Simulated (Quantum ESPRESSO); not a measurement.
# Tuning the work function of Mo(100), part 7 of 8

Aim: how a monolayer of each of several elements shifts the work function of Mo(100).

Quantum ESPRESSO 7.5; plane-wave DFT, PBE, GBRV ultrasoft pseudopotentials.

So far. Step 10 (Ground state, Se overlayer): Inside the slab this potential holds the local part of the pseudopotentials, which can be repulsive at the nuclei; only its value in the vacuum has a meaning of its own. Step 11 (Projected density of states, Se overlayer): The atomic orbitals miss 0.2 % of the occupied states; for empty states the projections can miss much more.

### 12. Relaxing the ions, Te overlayer

System of this step: Mo(100), 5 layers, one monolayer of Te on hollow sites. The cell holds 6 atoms: 5 Mo and 1 Te. Its edges and angles: a = 3.150 Å, b = 3.150 Å, c = 25.300 Å, α = 90.0°, β = 90.0°, γ = 90.0°. It derives from Mo. Vacuum lies along c.

File Te.relax.in:

```
&control
  prefix = 'Te.relax'
  outdir = './out'
  pseudo_dir = './pseudo'
  nstep = 40
  forc_conv_thr = 0.001
  calculation = 'relax'
/
&system
  ibrav = 0
  nat = 6
  ntyp = 2
  ecutwfc = 40
  ecutrho = 200
  occupations = 'smearing'
  smearing = 'mv'
  degauss = 0.02
/
&electrons
  conv_thr = 1e-07
  mixing_beta = 0.4
  electron_maxstep = 120
  mixing_mode = 'local-TF'
/
&ions
/
ATOMIC_SPECIES
  Mo  95.9500  mo_pbe_v1.uspp.F.UPF
  Te  127.6000  te_pbe_v1.uspp.F.UPF
CELL_PARAMETERS angstrom
  3.15000000000000 0.00000000000000 0.00000000000000
  0.00000000000000 3.15000000000000 0.00000000000000
  0.00000000000000 0.00000000000000 25.30000000000000
ATOMIC_POSITIONS crystal
  Mo  0.000000000000 0.000000000000 0.328063241107 0 0 0
  Mo  0.500000000000 0.500000000000 0.390316205534 0 0 0
  Mo  0.000000000000 0.000000000000 0.452569169960 0 0 0
  Mo  0.500000000000 0.500000000000 0.514822134387
  Mo  0.000000000000 0.000000000000 0.577075098814
  Te  0.500000000000 0.500000000000 0.651705947845
K_POINTS automatic
  8 8 1 0 0 0
```

Run with:

```bash
$ OMP_NUM_THREADS=1 mpirun -n 4 pw.x -nk 4 -in Te.relax.in > Te.relax.out
```

Log:

```text
[banner, memory and clock lines left out]
Program PWSCF v.7.5 starts
[...]
Message from routine setup:
[...]
number of electrons       =        76.00
     number of Kohn-Sham states=           46
     kinetic-energy cutoff     =      40.0000  Ry
     charge density cutoff     =     200.0000  Ry
[...]
number of k points=    15  Marzari-Vanderbilt smearing, width (Ry)=  0.0200
[...]
Dense  grid:    80871 G-vectors     FFT dimensions: (  27,  27, 216)
[...]
negative rho (up, down):  4.897E-03 0.000E+00
     Starting wfcs are   69 randomized atomic wfcs
[...]
negative rho (up, down):  2.031E-03 0.000E+00
[...]
estimated scf accuracy    <       7.23516118 Ry
[...]
negative rho (up, down):  5.984E-04 0.000E+00
[...]
estimated scf accuracy    <       3.24131128 Ry
[...]
negative rho (up, down):  8.194E-05 0.000E+00
[...]
estimated scf accuracy    <       1.09249587 Ry
[...]
negative rho (up, down):  9.700E-05 0.000E+00
[...]
estimated scf accuracy    <       0.39486360 Ry
[...]
negative rho (up, down):  5.806E-05 0.000E+00
[...]
estimated scf accuracy    <       0.05807385 Ry
[...]
negative rho (up, down):  4.027E-05 0.000E+00
[...]
estimated scf accuracy    <       0.11294654 Ry
[...]
negative rho (up, down):  1.593E-05 0.000E+00
[...]
estimated scf accuracy    <       0.26040447 Ry
[...]
negative rho (up, down):  1.252E-05 0.000E+00
[...]
estimated scf accuracy    <       0.09316922 Ry
[...]
negative rho (up, down):  3.042E-03 0.000E+00
[...]
estimated scf accuracy    <       0.05584805 Ry
[...]
negative rho (up, down):  1.398E-03 0.000E+00
[...]
estimated scf accuracy    <       0.05362319 Ry
[...]
negative rho (up, down):  8.659E-03 0.000E+00
[...]
estimated scf accuracy    <       0.01354666 Ry
[...]
negative rho (up, down):  7.408E-03 0.000E+00
[...]
estimated scf accuracy    <       0.00686636 Ry
[...]
negative rho (up, down):  1.110E-02 0.000E+00
[...]
estimated scf accuracy    <       0.00186294 Ry
[...]
negative rho (up, down):  6.976E-03 0.000E+00
[...]
estimated scf accuracy    <       0.00079997 Ry
[...]
negative rho (up, down):  5.959E-03 0.000E+00
[...]
estimated scf accuracy    <       0.00158374 Ry
[...]
negative rho (up, down):  5.248E-03 0.000E+00
[...]
estimated scf accuracy    <       0.00007073 Ry
[...]
negative rho (up, down):  5.072E-03 0.000E+00
[...]
estimated scf accuracy    <       0.00002285 Ry
[...]
negative rho (up, down):  4.930E-03 0.000E+00
[...]
estimated scf accuracy    <       0.00000174 Ry
[...]
negative rho (up, down):  4.920E-03 0.000E+00
[...]
estimated scf accuracy    <       0.00000054 Ry
[...]
negative rho (up, down):  4.900E-03 0.000E+00
[...]
estimated scf accuracy    <       0.00000014 Ry
[...]
negative rho (up, down):  4.892E-03 0.000E+00
[...]
the Fermi energy is     5.3821 ev
!    total energy              =    -723.00626205 Ry
     estimated scf accuracy    <       0.00000007 Ry
     smearing contrib. (-TS)   =      -0.00111733 Ry
     internal energy E=F+TS    =    -723.00514472 Ry
[...]
one-electron contribution =   -7003.24936260 Ry
     hartree contribution      =    3507.17666942 Ry
     xc contribution           =    -111.07444477 Ry
     ewald contribution        =    2884.14199323 Ry
     convergence has been achieved in  21 iterations
     negative rho (up, down):  4.892E-03 0.000E+00
[...]
Total force =     0.042425     Total SCF correction =     0.000888
[...]
negative rho (up, down):  4.955E-03 0.000E+00
[...]
negative rho (up, down):  4.931E-03 0.000E+00
[...]
estimated scf accuracy    <       0.00120176 Ry
[...]
negative rho (up, down):  4.913E-03 0.000E+00
[...]
estimated scf accuracy    <       0.00036023 Ry
[...]
negative rho (up, down):  4.910E-03 0.000E+00
[...]
estimated scf accuracy    <       0.00006356 Ry
[...]
negative rho (up, down):  4.917E-03 0.000E+00
[...]
estimated scf accuracy    <       0.00000777 Ry
[...]
negative rho (up, down):  4.918E-03 0.000E+00
[...]
estimated scf accuracy    <       0.00000235 Ry
[...]
negative rho (up, down):  4.924E-03 0.000E+00
[...]
estimated scf accuracy    <       0.00000034 Ry
[...]
negative rho (up, down):  4.947E-03 0.000E+00
[...]
the Fermi energy is     5.3695 ev
!    total energy              =    -723.00788809 Ry
     estimated scf accuracy    <       0.00000008 Ry
     smearing contrib. (-TS)   =      -0.00109104 Ry
     internal energy E=F+TS    =    -723.00679706 Ry
[...]
one-electron contribution =   -6999.66016640 Ry
     hartree contribution      =    3505.37355108 Ry
     xc contribution           =    -111.07950806 Ry
     ewald contribution        =    2882.35932633 Ry
     convergence has been achieved in   7 iterations
     negative rho (up, down):  4.947E-03 0.000E+00
[...]
Total force =     0.034073     Total SCF correction =     0.000871
[...]
WARNING: bfgs curvature condition failed, Theta= 0.998
[...]
negative rho (up, down):  5.008E-03 0.000E+00
[...]
negative rho (up, down):  4.975E-03 0.000E+00
[...]
estimated scf accuracy    <       0.00264836 Ry
[...]
negative rho (up, down):  4.961E-03 0.000E+00
[...]
estimated scf accuracy    <       0.00050309 Ry
[...]
negative rho (up, down):  4.955E-03 0.000E+00
[...]
estimated scf accuracy    <       0.00016250 Ry
[...]
negative rho (up, down):  4.966E-03 0.000E+00
[...]
estimated scf accuracy    <       0.00001047 Ry
[...]
negative rho (up, down):  4.971E-03 0.000E+00
[...]
estimated scf accuracy    <       0.00000089 Ry
[...]
negative rho (up, down):  4.982E-03 0.000E+00
[...]
estimated scf accuracy    <       0.00000056 Ry
[...]
negative rho (up, down):  4.985E-03 0.000E+00
[...]
estimated scf accuracy    <       0.00000037 Ry
[...]
negative rho (up, down):  4.992E-03 0.000E+00
[...]
estimated scf accuracy    <       0.00000014 Ry
[...]
negative rho (up, down):  4.996E-03 0.000E+00
[...]
estimated scf accuracy    <       0.00000013 Ry
[...]
negative rho (up, down):  4.998E-03 0.000E+00
[...]
estimated scf accuracy    <       0.00000002 Ry
[...]
negative rho (up, down):  4.997E-03 0.000E+00
[...]
the Fermi energy is     5.3532 ev
!    total energy              =    -723.00925540 Ry
     estimated scf accuracy    <          3.4E-09 Ry
[...]
negative rho (up, down):  5.061E-03 0.000E+00
[...]
estimated scf accuracy    <       0.00000002 Ry
[...]
negative rho (up, down):  5.040E-03 0.000E+00
[...]
the Fermi energy is     5.3262 ev
!    total energy              =    -723.01031309 Ry
     estimated scf accuracy    <          5.8E-09 Ry
     smearing contrib. (-TS)   =      -0.00098267 Ry
     internal energy E=F+TS    =    -723.00933042 Ry
[...]
one-electron contribution =   -6994.07861338 Ry
     hartree contribution      =    3502.54845540 Ry
     xc contribution           =    -111.10165530 Ry
     ewald contribution        =    2879.62248286 Ry
     convergence has been achieved in  15 iterations
     negative rho (up, down):  5.040E-03 0.000E+00
[...]
Total force =     0.009447     Total SCF correction =     0.000071
[...]
negative rho (up, down):  5.054E-03 0.000E+00
[...]
negative rho (up, down):  5.043E-03 0.000E+00
[...]
estimated scf accuracy    <       0.00145897 Ry
[...]
negative rho (up, down):  5.044E-03 0.000E+00
[...]
estimated scf accuracy    <       0.00027583 Ry
[...]
negative rho (up, down):  5.051E-03 0.000E+00
[...]
estimated scf accuracy    <       0.00010009 Ry
[...]
negative rho (up, down):  5.064E-03 0.000E+00
[...]
estimated scf accuracy    <       0.00000606 Ry
[...]
negative rho (up, down):  5.071E-03 0.000E+00
[...]
estimated scf accuracy    <       0.00000084 Ry
[...]
negative rho (up, down):  5.081E-03 0.000E+00
[...]
estimated scf accuracy    <       0.00000046 Ry
[...]
negative rho (up, down):  5.081E-03 0.000E+00
[...]
estimated scf accuracy    <       0.00000035 Ry
[...]
negative rho (up, down):  5.082E-03 0.000E+00
[...]
estimated scf accuracy    <       0.00000011 Ry
[...]
negative rho (up, down):  5.080E-03 0.000E+00
[...]
estimated scf accuracy    <       0.00000007 Ry
[...]
negative rho (up, down):  5.077E-03 0.000E+00
[...]
estimated scf accuracy    <       0.00000003 Ry
[...]
negative rho (up, down):  5.049E-03 0.000E+00
[...]
the Fermi energy is     5.3112 ev
!    total energy              =    -723.01047231 Ry
     estimated scf accuracy    <          9.2E-09 Ry
     smearing contrib. (-TS)   =      -0.00091469 Ry
     internal energy E=F+TS    =    -723.00955761 Ry
[...]
one-electron contribution =   -6995.46654251 Ry
     hartree contribution      =    3503.22438059 Ry
     xc contribution           =    -111.11155449 Ry
     ewald contribution        =    2880.34415879 Ry
     convergence has been achieved in  11 iterations
     negative rho (up, down):  5.049E-03 0.000E+00
[...]
Total force =     0.007301     Total SCF correction =     0.000298
[...]
negative rho (up, down):  5.052E-03 0.000E+00
[...]
negative rho (up, down):  5.050E-03 0.000E+00
[...]
estimated scf accuracy    <       0.00002059 Ry
[...]
negative rho (up, down):  5.049E-03 0.000E+00
[...]
estimated scf accuracy    <       0.00000336 Ry
[...]
negative rho (up, down):  5.047E-03 0.000E+00
[...]
estimated scf accuracy    <       0.00000150 Ry
[...]
negative rho (up, down):  5.047E-03 0.000E+00
[...]
estimated scf accuracy    <       0.00000012 Ry
[...]
negative rho (up, down):  5.047E-03 0.000E+00
[...]
estimated scf accuracy    <       0.00000005 Ry
[...]
negative rho (up, down):  5.047E-03 0.000E+00
[...]
estimated scf accuracy    <          2.5E-09 Ry
[...]
negative rho (up, down):  5.053E-03 0.000E+00
[...]
the Fermi energy is     5.3095 ev
!    total energy              =    -723.01052630 Ry
     estimated scf accuracy    <          1.4E-09 Ry
     smearing contrib. (-TS)   =      -0.00092597 Ry
     internal energy E=F+TS    =    -723.00960033 Ry
[...]
one-electron contribution =   -6998.48184237 Ry
     hartree contribution      =    3504.73368826 Ry
     xc contribution           =    -111.11439236 Ry
     ewald contribution        =    2881.85294613 Ry
     convergence has been achieved in   7 iterations
     negative rho (up, down):  5.053E-03 0.000E+00
[...]
Total force =     0.006968     Total SCF correction =     0.000104
[...]
WARNING: bfgs curvature condition failed, Theta= 0.870
[...]
negative rho (up, down):  5.054E-03 0.000E+00
[...]
negative rho (up, down):  5.058E-03 0.000E+00
[...]
estimated scf accuracy    <       0.00001468 Ry
[...]
negative rho (up, down):  5.063E-03 0.000E+00
[...]
estimated scf accuracy    <       0.00000630 Ry
[...]
negative rho (up, down):  5.064E-03 0.000E+00
[...]
estimated scf accuracy    <       0.00000067 Ry
[...]
negative rho (up, down):  5.064E-03 0.000E+00
[...]
estimated scf accuracy    <       0.00000010 Ry
[...]
negative rho (up, down):  5.064E-03 0.000E+00
[...]
estimated scf accuracy    <       0.00000002 Ry
[...]
negative rho (up, down):  5.063E-03 0.000E+00
[...]
estimated scf accuracy    <          2.0E-09 Ry
[...]
negative rho (up, down):  5.063E-03 0.000E+00
[...]
estimated scf accuracy    <          1.6E-09 Ry
[...]
negative rho (up, down):  5.055E-03 0.000E+00
[...]
the Fermi energy is     5.3097 ev
!    total energy              =    -723.01058948 Ry
     estimated scf accuracy    <          9.6E-10 Ry
     smearing contrib. (-TS)   =      -0.00094356 Ry
     internal energy E=F+TS    =    -723.00964592 Ry
[...]
one-electron contribution =   -7002.29182713 Ry
     hartree contribution      =    3506.63573153 Ry
     xc contribution           =    -111.11751987 Ry
     ewald contribution        =    2883.76396955 Ry
     convergence has been achieved in   8 iterations
     negative rho (up, down):  5.055E-03 0.000E+00
[...]
Total force =     0.006419     Total SCF correction =     0.000038
[...]
negative rho (up, down):  5.053E-03 0.000E+00
[...]
negative rho (up, down):  5.056E-03 0.000E+00
[...]
estimated scf accuracy    <       0.00004770 Ry
[...]
negative rho (up, down):  5.058E-03 0.000E+00
[...]
estimated scf accuracy    <       0.00002112 Ry
[...]
negative rho (up, down):  5.059E-03 0.000E+00
[...]
estimated scf accuracy    <       0.00000617 Ry
[...]
negative rho (up, down):  5.058E-03 0.000E+00
[...]
estimated scf accuracy    <       0.00000062 Ry
[...]
negative rho (up, down):  5.057E-03 0.000E+00
[...]
estimated scf accuracy    <       0.00000016 Ry
[...]
negative rho (up, down):  5.056E-03 0.000E+00
[...]
estimated scf accuracy    <       0.00000002 Ry
[...]
negative rho (up, down):  5.056E-03 0.000E+00
[...]
estimated scf accuracy    <          8.9E-09 Ry
[...]
negative rho (up, down):  5.055E-03 0.000E+00
[...]
estimated scf accuracy    <          3.1E-09 Ry
[...]
negative rho (up, down):  5.054E-03 0.000E+00
[...]
estimated scf accuracy    <          1.2E-09 Ry
[...]
negative rho (up, down):  5.055E-03 0.000E+00
[...]
the Fermi energy is     5.3094 ev
!    total energy              =    -723.01067953 Ry
     estimated scf accuracy    <          9.8E-10 Ry
     smearing contrib. (-TS)   =      -0.00097164 Ry
     internal energy E=F+TS    =    -723.00970790 Ry
[...]
one-electron contribution =   -7008.48239831 Ry
     hartree contribution      =    3509.73062570 Ry
     xc contribution           =    -111.12235549 Ry
     ewald contribution        =    2886.86442020 Ry
     convergence has been achieved in  10 iterations
     negative rho (up, down):  5.055E-03 0.000E+00
[...]
Total force =     0.005428     Total SCF correction =     0.000117
[...]
negative rho (up, down):  5.044E-03 0.000E+00
[...]
negative rho (up, down):  5.058E-03 0.000E+00
[...]
estimated scf accuracy    <       0.00008466 Ry
[...]
negative rho (up, down):  5.063E-03 0.000E+00
[...]
estimated scf accuracy    <       0.00004327 Ry
[...]
negative rho (up, down):  5.064E-03 0.000E+00
[...]
estimated scf accuracy    <       0.00001360 Ry
[...]
```

Run time: 10 min. Hardware: 4 MPI ranks of Arm Neoverse N1, shared host; peak memory 0.78 GiB.

The steps of the relaxation:

```tsv
step	energy less that of the first step (eV)	largest force (eV/Å)
1	0.0000	0.7845
2	-0.0221	0.6262
3	-0.0407	0.4862
4	-0.0551	0.2387
5	-0.0573	0.1639
6	-0.0580	0.1612
7	-0.0589	0.1500
8	-0.0601	0.1265
9	-0.0616	0.0895
10	-0.0629	0.0337
11	-0.0631	0.0226
```

The atoms that moved most (Å):

```tsv
atom	dx	dy	dz	length
Te6	0.000	0.000	-0.125	0.125
Mo4	0.000	0.000	-0.034	0.034
Mo5	0.000	0.000	0.020	0.020
```

Final coordinates:

```xyz
6
Lattice="3.1500 0.0000 0.0000 0.0000 3.1500 0.0000 0.0000 0.0000 25.3000" Properties=species:S:1:pos:R:3
Mo    0.0000    0.0000    8.3000
Mo    1.5750    1.5750    9.8750
Mo    0.0000    0.0000   11.4500
Mo    1.5750    1.5750   12.9908
Mo    0.0000    0.0000   14.6201
Te    1.5750    1.5750   16.3634
```

The relaxation lowers the energy by 11 meV an atom. On the free atoms the largest force ends at 0.023 eV/Å.

Read from the output:

```
free energy  : -9837.0644 eV
Fermi energy : 5.309 eV
```

(Part 7 of 8 ends here.)

[Logs are printed without paths, hosts, clocks, repeated set-up lines and the standing remarks that a program may print on its own settings, such as how far it seeks lower states.]

[Hosts, paths, dates, database ids (printed as entryN), source tags and the programs' standing remarks are cut or masked in the printed files.]

[Maps of the electrostatic potential energy from the unnamed code leave out the sawtooth potential of an applied field or a dipole correction, so their vacuum need not be flat; planar profiles and work functions include it.]
